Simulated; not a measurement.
Relaxed sheet of SnGeH2 (a trial structure of the chair type), cell area A = 16.504 Å²:

```
CELL_PARAMETERS angstrom
4.36552 0.00000 0.00000
-2.18276 3.78065 0.00000
0.00000 0.00000 32.00000
ATOMIC_POSITIONS crystal
Ge 0.33333 0.66667 0.51222
Sn 0.66667 0.33333 0.48764
H 0.33333 0.66667 0.56074
H 0.66667 0.33333 0.43346
```

All numbers below come from an electronic-structure code, DFT PBE+D3(BJ), scalar-relativistic, plane waves, PAW. Cutoff 420 eV; k points 9×9×1 on the computed 4-atom cell (Γ-centred); Gaussian smearing, width 0.02 eV; no spin polarisation. The sheet is isolated along c (Coulomb cut-off).

Under biaxial strain, atoms relaxed, stress positive in compression; ΔE is the free energy at this smearing, of which the stress is the derivative:

```
strain (%)  σxx (N/m)  σyy (N/m)  ΔE (meV/cell) thickness (Å)
        -2      1.037      1.037          20.76          4.110
        +2     -0.848     -0.848          18.05          4.041
```

Question: Which in-plane elastic constants follow from the stresses?

Answer: With εxx = εyy = ε the tension along x is (C11 + C12)ε. The central difference gives C11 + C12 = (1.037 − (-0.848))/0.04 = 47.1 N/m and C22 + C12 = 47.1 N/m. The layer modulus for a change of area, (C11 + C22 + 2C12)/4, is 23.6 N/m.

Question: Do the energies agree?

Answer: The second difference [ΔE(−ε) + ΔE(+ε)]/(A·ε²) = (20.76 + 18.05) meV/(16.504 Å² × 0.0004) × 16.02 N/m per eV/Å² = 94.2 N/m should equal C11 + C22 + 2C12 = 94.2 N/m; they differ by 0.1 %, so the two routes agree. The stress in compression and in tension differ in size because of the third-order constants.

Question: The unstrained thickness between the outer atoms is 4.073 Å. How does it respond?

Answer: d ln t/dε = (4.041 − 4.110)/(4.073 × 0.04) = -0.42: the sheet thins as it is stretched, as its bonds turn towards the plane.

The sheet is soft against biaxial strain, with C11 + C12 = 47.1 N/m, far below graphene. This fits a buckled network of long, fairly weak Ge–Sn σ bonds, with hydrogen saturating the remaining sp3 orbitals and no π system to stiffen the plane. The larger stress in compression reflects the usual bond anharmonicity, since repulsion steepens faster on shortening than attraction does on stretching.

The thinning shows that the bonds tilt, but tilting alone can't take up the strain. At fixed bond lengths the small buckling would have to change several times more than the thickness does. If the Ge–H and Sn–H bonds, which stand normal to the sheet, keep nearly constant length, most of the strain therefore goes into stretching Ge–Sn bonds, probably because the tetrahedral angles resist flattening.

The equal stresses along x and y follow from the trigonal symmetry, and equibiaxial strain alone can't separate C11 from C12, so neither Young's modulus nor the in-plane Poisson ratio is determined.

Wall time of the runs with 4 atoms in the input, where recorded: PBE+D3(BJ) cell relaxation, 53 s; PBE+D3(BJ) relaxation (5 runs), 68 to 89 s each. They ran on one thread (processor not recorded). This isn't a like-for-like benchmark. The program was a development build.
